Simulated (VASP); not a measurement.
Runs of VASP 6.6.1 on BAs. All rows change the cell; the cell of one of them follows. Symmetry: Imm2, No. 44, orthorhombic system. Conventional cell: a = 3.355 Å, b = 3.411 Å, c = 4.784 Å, α = 90.00°, β = 90.00°, γ = 90.00°. B (site symmetry mm2) has 4 As at 2.06 to 2.08 Å as nearest neighbours. As (site symmetry mm2) has 4 B at 2.06 to 2.08 Å as nearest neighbours. The cell was built by a generator and needn't be a form met in nature.

```csv
level,cell,k mesh,exchange at q = 0,grid for exact exchange (PRECFOCK),screening parameter,gap on the mesh (eV),pressure (GPa)
HSE06,shear_xy strain +1.7%,6 × 6 × 6,truncated,Normal,0.2079 1/A,1.87,-1.1
HSE06,hydrostatic strain +5.4%,6 × 6 × 6,truncated,Normal,0.2079 1/A,(a),(b)
HSE06,uniaxial_x strain +4.5%,6 × 6 × 6,truncated,Normal,0.2079 1/A,1.65,-6.9
r2SCAN,uniaxial_x strain +4.5%,10 × 10 × 10,-,-,-,1.08,(c)
```

Alike in all rows: task single point; potentials or basis VASP PAW PBE potentials, release 64 (B, As); no spin polarisation; cutoff (eV) 520; smearing gaussian 0.01 eV.

Fill in the values left out.

(a) 2.06; (b) -17.4; (c) -5.5.

Caveats: the PAW data sets were made with another functional, which shifts forces and pressure a little (some runs); so large a pressure means that the cell lies far from this level's equilibrium, or that cutoff or potentials fall short (some runs); the potentials were made for another functional, which shifts forces and pressure (some runs).

A k mesh can miss the band edges, and the runs leave out spin-orbit coupling on As.

Wall times with 2 atoms in the input: r2SCAN single point, 78 s; HSE06 single point (3 runs), 4.8 to 15 min each. They ran on one MPI rank of Intel Xeon Platinum 8488C (Sapphire Rapids). Launch command: `mpirun -np 1 vasp_std > vasp.out`. This isn't a like-for-like benchmark. The hosts were shared with other jobs, which can slow a run.
